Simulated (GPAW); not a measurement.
NdN:

```
Nd N
1.0
     0.00000    2.56600    2.56600
     2.56600    0.00000    2.56600
     2.56600    2.56600    0.00000
Nd N
1 1
Cartesian
  2.5660 2.5660 2.5660
  0.0000 0.0000 0.0000
```

The cell comes from a database or a generator and needn't be the stable form of this composition.

Program: GPAW 26.7.0. Alike in all runs: task single point from a typed occupation; spin collinear, ferromagnetic start; cell as given; k mesh 6 × 6 × 6; cutoff (eV) 600; smearing gaussian 0.05 eV.

Q: Order these runs on this cell by their pressure, lowest first.
A. level r2SCAN+U; potentials or basis GPAW PAW data sets (gpaw-data 1.2.1), pw; U Nd f U = 10 eV
B. level LDA+U; potentials or basis the program's PAW data sets (release 1.2.1) made for this functional, pw; U Nd f U = 4 eV; fixed moment (μB) 3.0
C. level LDA+U; potentials or basis the program's PAW data sets (release 1.2.1) made for this functional, pw; U Nd f U = 1.5 eV

A: C (-15.9 GPa), B (-11.6 GPa), A (-1.6 GPa).

Caveats: the cutoff is short for stress and forces, so pressures can be off by a GPa or more; one-centre terms of the f shell are cut off; the magnetic or orbital state may not be the lowest; the PAW data sets were made with another functional, which shifts forces and pressure a little (some runs); the total moment is fixed, so each spin has its own Fermi level (some runs).

Run times: 3 timed runs behind this (inputs of 2 atoms) took 17 to 64 s of wall time each, on one thread of Intel Xeon 6975P-C (Granite Rapids). The hosts were shared with other jobs.
